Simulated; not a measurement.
Computed with DFT PBE, scalar-relativistic, plane waves, PAW. Settings: cutoff 420 eV, Γ-centred meshes spaced at most about 0.3 Å⁻¹, and about 0.25 Å⁻¹ or finer for metals (2π included), Gaussian smearing. No spin polarisation in the final relaxations.

All energies are static (0 K, no zero-point motion). All come from trial cells, and lower structures may exist.

Task: Order these relaxed structures of SnGeTe2 by energy, lowest first, with the energy over the lowest of them.
A. Space group R3m (No. 160), trigonal, a = 4.370 Å, c = 22.156 Å. Sn is surrounded by 3 Te at 3.05 Å and 3 Te at 3.37 Å; Ge has 3 Te at 2.91 Å and 3 Te at 3.21 Å; Te on its first site is surrounded by 3 Ge at 2.91 Å and 3 Sn at 3.37 Å; around Te on its second site lie 3 Sn at 3.05 Å and 3 Ge at 3.21 Å.
B. Space group P4/mmm (No. 123), tetragonal, a = 4.403 Å, c = 6.224 Å. Around Sn lie 6 Te at 3.11 Å; around Ge lie 6 Te at 3.11 Å; around Te on its first site lie 2 Ge at 3.11 Å and 4 Sn at 3.11 Å; Te on its second site is surrounded by 2 Sn at 3.11 Å and 4 Ge at 3.11 Å.

Result: A (0 meV/atom), B (30 meV/atom). Forms: A Sn and Ge ordered on rock salt sites, R3m; B Sn and Ge ordered on rock salt sites, P4/mmm. Counting Ge or Te atoms around Sn (for each partner element, those within 1.25 times its shortest distance or 1.15 times the sum of covalent radii, where it is the nearest in units of that sum or under 1.3): A has Sn 6; B has Sn 6.

These runs have no spin–orbit coupling, which can matter for Te. Cells relaxed within their symmetry can be saddle points. Some types were kept out of the candidates beforehand, so the set may lack a known form.

Of two of the runs behind this (PBE cell relaxation; inputs of 4 atoms), the shorter needed 74 s of wall time and the longer 6.2 min, on one thread of Intel Xeon Platinum 8488C (Sapphire Rapids). Launch command: `dft run input.yaml --threads 1 --pin off --max-ram 2560MiB --backend cpu --events-out ev --progress --plain --runs-dir out`. The hosts were shared, so the times are rough. The program was a development build.
